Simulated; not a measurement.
# Strain and the gap of K3As (BiF3 type)

K3As built on the BiF3 prototype, relaxed with r2SCAN in a plane-wave code. Space group Fm-3m (No. 225), cubic; conventional cell a = 8.054 Å, 32.66 Å³ an atom. Around K lie 4 K at 3.49 Å and 4 As at 3.49 Å; around K lie 8 K at 3.49 Å and 6 As at 4.03 Å; around As lie 14 K at 3.49–4.03 Å.

The axes x, y and z are those of this cell:
```yaml
crystal:
  lattice:
    - [0.00000, 4.02715, 4.02715]
    - [4.02715, 0.00000, 4.02715]
    - [4.02715, 4.02715, 0.00000]
  atoms:
    - { symbol: K, position: [0.25000, 0.25000, 0.25000] }
    - { symbol: K, position: [0.75000, 0.75000, 0.75000] }
    - { symbol: K, position: [0.50000, 0.50000, 0.50000] }
    - { symbol: As, position: [0.00000, 0.00000, 0.00000] }
```

Unstrained: PBE gives an indirect gap of 0.672 eV, from X to Γ; the least direct gap is 0.717 eV at Γ. The r2SCAN gap is indirect, 1.188 eV (X to Γ), below the direct gap of 1.234 eV at Γ. The HSE06 gap is indirect, 1.301 eV (X to Γ), below the direct gap of 1.310 eV at Γ. Least and direct gap differ so little that the kind isn't settled. Meshes: PBE 6×6×6, r2SCAN 6×6×6, HSE06 4×4×4. Strains are changes of length per length, and xy shears are angles. After each strain the atoms were relaxed again with r2SCAN within the symmetry that the strain leaves, so tilts or polar shifts that break it weren't tested; points keep the names that they have in the unstrained zone. These are computed values for a spin-unpolarised cell that may be hypothetical; none is a measurement.

Changes of the least gap in eV (an overlap counts as a negative gap):

| strain | volume change (%) | space group | PBE | r2SCAN | HSE06 | energy rise, r2SCAN (meV/atom) |
| --- | --- | --- | --- | --- | --- | --- |
| biaxial -4.84 % in x and y, z held | -9.4 | I4/mmm | +0.279 | +0.312 | +0.343 | 20.2 |
| xy shear, engineering strain (angle) +4.61 % | -0.1 | Immm | -0.069 | -0.074 | -0.069 | 3.7 |

Biaxial -4.84 % in x and y, z held. HSE06: the gap goes from 1.301 to 1.644 eV (+0.343 eV). Stress change with r2SCAN, compression positive: xx +2.20, yy +2.20, zz +1.80 GPa.

Xy shear, engineering strain (angle) +4.61 %. HSE06: the gap goes from 1.301 to 1.232 eV (-0.069 eV). Stress change with r2SCAN, compression positive: xx +0.05, yy +0.05, zz +0.06, xy -0.78 GPa.

Spin-orbit coupling is left out.

The meshes of the hybrids are coarse, so their gaps aren't converged to the digits shown.

Wall-clock times with 4 atoms in the input: PBE single point (3 runs), 1.8 to 3.4 s each; r2SCAN single point (3 runs), 4.5 to 7.8 s each; HSE06 single point (3 runs), 40 s to 1.8 min each. They ran on 2 to 4 threads of Arm Neoverse V1 or Intel Xeon Platinum 8488C (Sapphire Rapids). Launch command of the longest: `dft run input.yaml --threads 2 --pin off --max-ram 2211MiB --backend cpu --events-out ev --progress --plain --runs-dir out`. This isn't a like-for-like benchmark. The hosts were shared with other jobs. The program was a development build.
